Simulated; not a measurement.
# Zincblende alloy of BeS and BeSe (30 of 32 S sites exchanged), 64 atoms

PAW, plane waves. PBEsol relaxation of volume and atoms (shape held) at the single k point (¼, ¼, ¼) without its symmetry partners; single points on the relaxed atoms at the Γ point alone, onto which points of the small cell's zone fold. Arrangement: quasirandom. No spin–orbit coupling unless named.

Relaxed structure:

```cif
data_structure
_symmetry_space_group_name_H-M 'P 1'
_symmetry_Int_Tables_number 1
_cell_length_a 10.2211
_cell_length_b 10.2211
_cell_length_c 10.2211
_cell_angle_alpha 90.000
_cell_angle_beta 90.000
_cell_angle_gamma 90.000
_cell_volume 1067.81
loop_
_atom_site_label
_atom_site_type_symbol
_atom_site_fract_x
_atom_site_fract_y
_atom_site_fract_z
_atom_site_occupancy
Be1 Be 0.00466 0.99516 0.99447 1
Be2 Be 0.99482 0.99516 0.50507 1
Be3 Be 0.99967 0.50114 0.99911 1
Be4 Be 0.99987 0.50112 0.50047 1
Be5 Be 0.50018 0.00006 0.99910 1
Be6 Be 0.49937 0.00007 0.50052 1
Be7 Be 0.49907 0.50092 0.99971 1
Be8 Be 0.50046 0.50090 0.49995 1
Be9 Be 0.24973 0.24991 0.99979 1
Be10 Be 0.24901 0.24884 0.50061 1
Be11 Be 0.24399 0.75527 0.99406 1
Be12 Be 0.24948 0.75023 0.50008 1
Be13 Be 0.75055 0.24884 0.99908 1
Be14 Be 0.74979 0.24990 0.49984 1
Be15 Be 0.75001 0.75022 0.99955 1
Be16 Be 0.75556 0.75541 0.50563 1
Be17 Be 0.24906 0.00008 0.25023 1
Be18 Be 0.24443 0.99518 0.75469 1
Be19 Be 0.24965 0.50094 0.24911 1
Be20 Be 0.24907 0.50116 0.74972 1
Be21 Be 0.75047 0.00007 0.24941 1
Be22 Be 0.75502 0.99518 0.74487 1
Be23 Be 0.74989 0.50090 0.25051 1
Be24 Be 0.75041 0.50111 0.74991 1
Be25 Be 0.99976 0.24879 0.24983 1
Be26 Be 0.99972 0.24965 0.74980 1
Be27 Be 0.99972 0.75023 0.24982 1
Be28 Be 0.99979 0.75990 0.74986 1
Be29 Be 0.49977 0.25018 0.24983 1
Be30 Be 0.49977 0.24880 0.74984 1
Be31 Be 0.49974 0.75045 0.24980 1
Be32 Be 0.49974 0.75022 0.74980 1
Se1 Se 0.12490 0.12394 0.12373 1
Se2 Se 0.12363 0.12262 0.62656 1
Se3 Se 0.12493 0.62718 0.12359 1
Se4 Se 0.12366 0.62840 0.62654 1
Se5 Se 0.62528 0.12526 0.12499 1
Se6 Se 0.62655 0.12390 0.62530 1
Se7 Se 0.62517 0.62580 0.12508 1
Se8 Se 0.62665 0.62716 0.62526 1
Se9 Se 0.37497 0.37559 0.12502 1
Se10 Se 0.37501 0.37549 0.62527 1
Se11 Se 0.37363 0.87547 0.12368 1
Se12 Se 0.37361 0.87552 0.62661 1
Se13 Se 0.87522 0.37549 0.12505 1
Se14 Se 0.87522 0.37559 0.62527 1
Se15 Se 0.87655 0.87552 0.12366 1
Se16 Se 0.37494 0.12526 0.37534 1
Se17 Se 0.37367 0.12393 0.87496 1
Se18 Se 0.37502 0.62581 0.37522 1
Se19 Se 0.37354 0.62717 0.87501 1
Se20 Se 0.87524 0.12389 0.37660 1
Se21 Se 0.87650 0.12261 0.87370 1
Se22 Se 0.87521 0.62716 0.37671 1
Se23 Se 0.87647 0.62840 0.87371 1
Se24 Se 0.12497 0.37548 0.37526 1
Se25 Se 0.12497 0.37558 0.87501 1
Se26 Se 0.12361 0.87551 0.37661 1
Se27 Se 0.62525 0.37558 0.37529 1
Se28 Se 0.62522 0.37547 0.87502 1
Se29 Se 0.62660 0.87550 0.37663 1
Se30 Se 0.62657 0.87551 0.87365 1
S1 S 0.87671 0.87567 0.62677 1
S2 S 0.12359 0.87562 0.87364 1
```

Problem. What are the mean bond lengths by pair (pairs within 1.2 times the sum of covalent radii, less contacts 15 % beyond the pair's median; cation–cation pairs of compounds aside; long ionic contacts are cut short by that bound)?

Solution. Be–S 2.129 ± 0.010 Å (standard deviation, 8 bonds); Be–Se 2.219 ± 0.007 Å (standard deviation, 120 bonds).

Problem. What gap lies between the top filled and the lowest empty level in the single points?

Solution. HSE06 3.40 eV (14 s on NVIDIA GB200); r²SCAN 3.01 eV (3.5 s on NVIDIA GB200).
